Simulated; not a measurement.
V3Sn: from a trial structure to a relaxed crystal

Level of theory: DFT PBE, scalar-relativistic, plane waves, PAW. Cutoff 420 eV, Γ-centred k mesh, Gaussian smearing, collinear spin, first started from parallel moments.

V3Sn was placed on the BiF3 (D0_3) structure type (Fm-3m, No. 225), with Sn in place of Bi, V in place of F, at a guessed volume.

```xyz
4
Lattice="0.0000 3.2244 3.2244 3.2244 0.0000 3.2244 3.2244 3.2244 0.0000" Properties=species:S:1:pos:R:3 pbc="T T T"
V     3.2244    3.2244    3.2244
V     1.6122    1.6122    1.6122
V     4.8366    4.8366    4.8366
Sn    0.0000    0.0000    0.0000
```

Cell and atoms relax at zero pressure; the relaxation can't lower the symmetry of the start. After a coarse first stage the cell is made exact in the group found at 0.06 Å.

The zero of energy is the elements' standard structures at the same level; no fitted shifts are applied.

(1) Which crystal results?

(2) What are its volume, energy, gap and moment?

Answers

(1) It keeps Fm-3m (No. 225). The result has the BiF3 (D0_3) structure. Conventional cell: a = 6.263 Å. V on Wyckoff site b (1 atom of the primitive cell) is coordinated by 8 V at 2.71 Å and 6 Sn at 3.13 Å; around V on Wyckoff site c (2 atoms of the primitive cell) lie 4 Sn at 2.71 Å, 4 V at 2.71 Å and 6 V at 3.13 Å; Sn has 8 V at 2.71 Å and 6 V at 3.13 Å.

```
V Sn
1.0
     0.00000    3.13171    3.13171
     3.13171    0.00000    3.13171
     3.13171    3.13171    0.00000
V Sn
3 1
Direct
  0.50000 0.50000 0.50000
  0.25000 0.25000 0.25000
  0.75000 0.75000 0.75000
  0.00000 0.00000 0.00000
```

(2) The volume per atom is 15.36 Å³ and the density is 7.34 g/cm³. The energy over the elements is 0.05 eV/atom, the gap on the 12×12×12 mesh is 0 eV (a metal) and the net moment per atom is 0.31 μB. The largest site moment is 0.69 μB.

The final run used a 12×12×12 mesh on its 4-atom cell and 0.10 eV smearing. For metals, differences of a few meV/atom aren't resolved. Symmetry constrained the relaxation, so the result can be a saddle point.

Cost: 3 runs of about 1.6 core-minutes in all, on Arm Neoverse V2 (shared hosts).